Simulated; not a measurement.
## Two states of Ca₂CuBr₂O₂

```
Cu O Ca Br
1.0
     0.06521    3.62772    0.04761
     3.77805    0.06521   -0.04041
     2.01164    1.74040   -8.81397
Cu O Ca Br
1 2 2 2
Direct
  0.01573 0.97108 0.00491
  0.47446 0.01356 0.99620
  0.99390 0.53915 0.99032
  0.40990 0.39240 0.18799
  0.56353 0.60019 0.81693
  0.14902 0.16448 0.65958
  0.83100 0.81703 0.32710
```

Method: r2SCAN, with U_eff = 5.9 eV on Cu d (all-electron-ortho-atomic projectors); PAW, plane waves to 500 eV, 5×5×2 (shifted by 0.5, 0, 0 steps) mesh, fermi-dirac occupations (width 0.1 eV), atoms fixed.

State A: Cu1 up (collinear spin). State B: no moments (collinear spin).

Which state is lower, and how do they differ?

State A is lower by 19.4 meV an atom at zero smearing; in free energy at this smearing B lies +18.4 meV an atom from A.

```csv
state,free energy (meV/atom),largest moment in a small sphere (μB),net moment (μB/cell),gap on mesh (eV),pressure (GPa),largest force (eV/Å)
A,0.0,0.64,0.97,0.33,13.8,7.35
B,18.4,0.00,0.00,metal,12.9,7.78
```

Origin: a strained cell with displaced atoms, so it need not be a known compound. Caveats: an odd or shifted mesh can miss the band edges, so this level's true gap may be smaller; atoms or cell far from equilibrium; the input typed no starting moments; an odd electron count with no moments left, so an order that this cell can't hold may lie lower; the k mesh is coarse if the cell is a metal.

Of two timed runs behind this (inputs of 7 atoms), the shorter needed 21 s of wall time and the longer 43 s, on one thread (processor not recorded). The program was a development build.
